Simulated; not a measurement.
How far is this MnBr2 from the hull?

Computed with DFT PBE, scalar-relativistic, plane waves, PAW. All cells share a 420 eV cutoff and Γ-centred k meshes spaced at most about 0.3 Å⁻¹ (2π included). Spin is collinear.

Energies over the elements count from the elements' standard structures at the same level, with no fitted energy shifts. The references include crystalline Br.

All energies are static (0 K, no zero-point motion). No dispersion correction is applied, so the spacing and binding between layers, chains or molecules are poorly described (P-3m1), and this can change margins and order among such cells. No Hubbard U is applied to the 3d shell of Mn. The reference form of Br is held partly by dispersion forces, which this level lacks. Another magnetic order may lie lower.

The competitors are the elements and 1 reference phase of this chemical system (from databases or known types: MnBr2), relaxed at the same level; other known phases may be missing.

The candidate was reached from: MnCl2 type. The sheet is periodic along a and b; c holds vacuum.

```
CELL_PARAMETERS angstrom
3.88444 0.00000 0.00000
-1.94222 3.36402 0.00000
0.00000 0.00000 30.07657
ATOMIC_POSITIONS crystal
Mn 0.00000 0.00000 0.29924
Br 0.33333 0.66667 0.24902
Br 0.66667 0.33333 0.34945
```

Question: Where does it stand against these competitors?

Answer: Too close to call. Its formation energy is -0.784 eV/atom. The lowest competing phase at this composition is this:

```
phase      space group  source  share of atoms  ΔE_f (eV/atom)
MnBr2  P-3m1 (No. 164)     COD          1.0000          -0.786
```

The candidate lies level with this phase within the noise. Checks: no imaginary mode at Γ (other wave vectors untested). It carries parallel moments up to 4.4 μB.
